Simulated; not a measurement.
A trial cell of Nb₂MoS₆, before relaxation:

```cif
data_structure
_symmetry_space_group_name_H-M 'C2'
_symmetry_Int_Tables_number 5
_cell_length_a 8.3744
_cell_length_b 4.8338
_cell_length_c 9.5883
_cell_angle_alpha 90.000
_cell_angle_beta 98.370
_cell_angle_gamma 90.000
_cell_volume 384.00
loop_
_atom_site_label
_atom_site_type_symbol
_atom_site_symmetry_multiplicity
_atom_site_Wyckoff_symbol
_atom_site_fract_x
_atom_site_fract_y
_atom_site_fract_z
_atom_site_occupancy
Nb1 Nb 4 c 0.83333 0.24422 0.00000 1
Mo1 Mo 2 a 0.00000 0.74422 0.00000 1
S1 S 4 c 0.81061 0.91092 0.86365 1
S2 S 4 c 0.64394 0.41092 0.86365 1
S3 S 4 c 0.97727 0.41092 0.86365 1
```

Method: DFT PBE, scalar-relativistic, plane waves, PAW. Cutoff 420 eV, Gaussian smearing, Γ-centred meshes. Cell and atoms relax first on a coarse mesh and then on a finer one. In between, the cell is made exact in the group found at 0.06 Å. In metals the finer mesh still leaves noise of several meV/atom or more. The steps can't lower the symmetry of their start. Collinear spin, starting moments Mo 1.0 μB; they died out on the coarse mesh, so the last step has no spin.

A guess keeps its type if space group and coordination stay and the shape of the cell changes little (axis ratios within about 15 %, angles within 6°); the volume may change.

**Question.** Does it keep its structure type, or change into something else?

**Answer.** It doesn't keep its type. The symmetry stays C2 (No. 5). The volume per atom grows by 1.5 %, from 21.3 to 21.7 Å³. The shortest distance goes from 2.07 Å (Mo–S and Nb–S) to 2.43 Å (Mo–S). Counting neighbours within 15 % of an atom's shortest distance, the start has Mo 6, Nb 6, S 3 and the end Mo 6, Nb 6, S 3. In detail, at the end Nb has 6 S at 2.47–2.48 Å, 3 Mo at 3.30 Å and 3 Nb at 3.30 Å; around Mo lie 6 S at 2.43 Å and 6 Nb at 3.30 Å; around S on its first site lie 1 Mo at 2.43 Å and 2 Nb at 2.47 Å; 2 more sites not described.

```
Nb Mo S
1.0
     4.95454   -2.85917    0.00000
     4.95454    2.85917    0.00000
    -1.71877    0.00000    6.88033
Nb Mo S
2 1 6
Direct
  0.58910 0.07759 0.00002
  0.92241 0.41090 0.99998
  0.25568 0.74432 0.00000
  0.88998 0.70503 0.77414
  0.21663 0.03161 0.77417
  0.54315 0.37845 0.77418
  0.96839 0.78337 0.22583
  0.29497 0.11002 0.22586
  0.62155 0.45685 0.22582
```

The last run used an 8×8×6 mesh (in the run's order of axes) for its 9-atom cell and Gaussian smearing of 0.10 eV. No dispersion correction is applied, so the spacing and binding between layers, chains or molecules are poorly described. Symmetry constrained the relaxation, so the result can be a saddle point.

Wall times with 9 atoms in the input, where recorded: PBE single point, 25 s; PBE cell relaxation (3 runs), 25 s to 7.6 min each. They ran on 4 threads of Intel Xeon at 2.5 GHz (Skylake/Cascade Lake). Launch command: `dft run input.yaml --threads 4 --pin off --max-ram 8192MiB --backend cpu --events-out ev --progress --plain --runs-dir out`. The times give a sense of scale, and aren't a controlled comparison. The hosts were shared with other jobs. The program was a development build.
